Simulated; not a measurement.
**What relativity does to TiAu**

```
Ti Au
1.0
     4.62410    0.00000    0.00000
     0.00000    3.00299    0.00000
     0.00000    0.00000    4.93371
Ti Au
2 2
Cartesian
  1.1560 0.0000 4.0113
  3.4681 0.0000 0.9224
  1.1560 1.5015 1.5765
  3.4681 1.5015 3.3573
```

The cell comes from a relaxation on PAW files under the same functional, begun from a database entry that needn't be the ground state.

All-electron LAPW under PBE, with a Γ-centred 8×12×7 k mesh, Fermi–Dirac smearing of 0.05 eV, spin-polarised from start moments Ti1 1, Ti2 1 μB. The basis error target is 0.5 meV/atom. The same cell is solved at each level of relativity (Schrödinger's equation, the scalar-relativistic one, Dirac's), and each level may then relax the cell.

The elements are taken as Au fcc, Ti hcp, each relaxed on PAW files under the same functional and computed by the same method as the compound; zero-point and thermal terms are left out. Formation energies keep the scalar-relativistic cells of compound and elements, so at the other levels neither side is at rest.

Other magnetic orders may lie lower.

```csv
level,P at the cell (GPa),gap (eV),ΔE(formation) at the fixed cells (eV/atom),relaxed V (Å³/atom)
scalar-relativistic,0.02,0.00,?,17.13
non-relativistic,17.23,0.00,0.247,19.49
with spin–orbit coupling,-0.94,0.00,?,–
```

What belongs in the row "with spin–orbit coupling", column "ΔE(formation) at the fixed cells (eV/atom)"?

-0.446.

Fill in "ΔE(formation) at the fixed cells (eV/atom)" for the row "scalar-relativistic".

-0.409.

Does scalar relativity shrink or swell this crystal?

It shrinks it by 12.1 % in volume against the non-relativistic cell.

How do the Löwdin populations move when relativity is switched off?

Ti 3d 2.98 → 3.04, Au 6s 1.21 → 1.08, Au 5d 9.55 → 9.68 electrons an atom. The projections hold only the shells that the free atoms fill, so charge of other character is partly counted to these shells and partly left out.

Time and hardware: 5 timed runs behind this (inputs of 4 atoms) needed 2.8 to 16 min of wall time each (median 6.1 min), on 2 threads of Intel Xeon 6975P-C (Granite Rapids). Launch command: `dft run input.yaml --threads 2 --pin off --max-ram 6144MiB --backend cpu --events-out ev --progress --plain --runs-dir out`. The hosts were shared, so the times are rough. The program was a development build.
